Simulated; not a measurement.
Computed with DFT PBE, scalar-relativistic, plane waves, PAW. All cells share a 420 eV cutoff and Γ-centred k meshes spaced at most about 0.3 Å⁻¹ (2π included). No spin polarisation.

These are static total energies at zero pressure.

Two forms of Mg₃Cd₂O₅ were relaxed alike.

A.

```
Mg Cd O
1.0
     1.56862    0.90565   13.12448
    -1.56862    0.90565   13.12448
     0.00000   -1.81129   13.12448
Mg Cd O
3 2 5
Cartesian
  0.0000 0.0000 15.5497
  0.0000 0.0000 0.0000
  0.0000 0.0000 23.8237
  0.0000 0.0000 8.0331
  0.0000 0.0000 31.3403
  0.0000 0.0000 27.4583
  0.0000 0.0000 11.9151
  0.0000 0.0000 35.7958
  0.0000 0.0000 19.6867
  0.0000 0.0000 3.5777
```

B.

```
Mg Cd O
1.0
    -1.59436    1.59436   11.26750
     1.59436   -1.59436   11.26750
     1.59436    1.59436  -11.26750
Mg Cd O
3 2 5
Direct
  0.90794 0.90794 0.00000
  0.50000 0.50000 0.00000
  0.09206 0.09206 0.00000
  0.69514 0.69514 0.00000
  0.30486 0.30486 0.00000
  0.00000 0.00000 0.00000
  0.59073 0.59073 0.00000
  0.18965 0.18965 0.00000
  0.81035 0.81035 0.00000
  0.40927 0.40927 0.00000
```

Question: Which form is favoured at zero pressure, and by what margin per atom?

Answer: A is lower, by 28 meV/atom. A has Mg and Cd ordered on rock salt sites, space group R-3m (No. 166), 11.2 Å³/atom and a gap of 1.21 eV on its mesh; B has Mg and Cd ordered on rock salt sites, space group I4/mmm (No. 139), 11.5 Å³/atom and a gap of 0.81 eV. Counting O atoms around Cd and Mg (those within 1.25 times the shortest such distance or 1.15 times the sum of covalent radii, 1.27 where that leaves under three; a plus sign parts nearer from farther groups; a slash parts the counts of unlike sites), A has Mg 6, Cd 6 and B has Mg 2+4/6, Cd 5+1. In A, Mg on a site of symmetry 3m has 6 O at 2.15–2.18 Å; Cd is surrounded by 6 O at 2.33–2.36 Å; O on a site of symmetry 3m is surrounded by 6 Mg at 2.18 Å; 3 more sites not described. In B, Mg on a site of symmetry 4mm is surrounded by 1 O at 2.07 Å and 5 O at 2.20–2.25 Å; Cd is surrounded by 5 O at 2.26–2.35 Å and 1 O at 2.60 Å; O on a site of symmetry 4/mmm has 2 Mg at 2.07 Å and 4 Mg at 2.25 Å; 3 more sites not described. Both come from invented guesses. Shaken at random and relaxed again, A came back. Shaken at random and relaxed again, B came back.

Kohn–Sham gaps at this level usually fall short of measured ones.
